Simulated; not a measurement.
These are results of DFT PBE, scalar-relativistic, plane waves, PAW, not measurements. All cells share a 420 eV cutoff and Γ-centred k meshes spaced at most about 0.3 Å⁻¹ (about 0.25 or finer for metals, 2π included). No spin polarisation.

Temperature and zero-point effects are left out.

Problem. Which of these relaxed structures of Be3C is the lowest in energy?
1. Space group Pm-3m (No. 221), cubic, a = 3.409 Å. Around Be lie 2 C at 1.70 Å and 8 Be at 2.41 Å; C has 6 Be at 1.70 Å.
2. Space group Fm-3m (No. 225), cubic, a = 4.974 Å. Be on a site of symmetry m-3m is surrounded by 8 Be at 2.15 Å and 6 C at 2.49 Å; Be on a site of symmetry -43m is surrounded by 4 Be at 2.15 Å, 4 C at 2.15 Å and 6 Be at 2.49 Å; C is surrounded by 8 Be at 2.15 Å and 6 Be at 2.49 Å.
3. Space group P4_2/mmc (No. 131), tetragonal, a = 3.340 Å, c = 6.995 Å. Around Be on a site of symmetry 2mm lie 2 C at 1.75 Å and 2 Be at 2.07 Å; Be on a site of symmetry mmm has 2 C at 1.75 Å and 4 Be at 2.07 Å; around C lie 6 Be at 1.75 Å.

Solution. 3. The next of these, cell 1, lies 112 meV/atom higher. Forms: cell 3 P4_2/mmc; cell 1 anti-ReO3 type, Pm-3m; cell 2 BiF3 (D0_3) type, Fm-3m. Counting Be atoms around C (those within 1.25 times the shortest such distance or 1.15 times the sum of covalent radii, 1.27 where that leaves under three; a plus sign parts nearer from farther groups; the shortest distance is added where it exceeds 1.18 times the sum of covalent radii): cell 3 has C 6; cell 1 has C 6; cell 2 has C 8+6 from 2.2 Å. Origin: cell 1 and cell 2, invented; cell 3, invented, then shaken at random and relaxed again. Even the lowest of the cells shown lies +0.23 eV/atom against the elements.

Cells relaxed within their symmetry can be saddle points. Some structure types and database cells were kept out of the candidates from the start, so a known form may be missing.
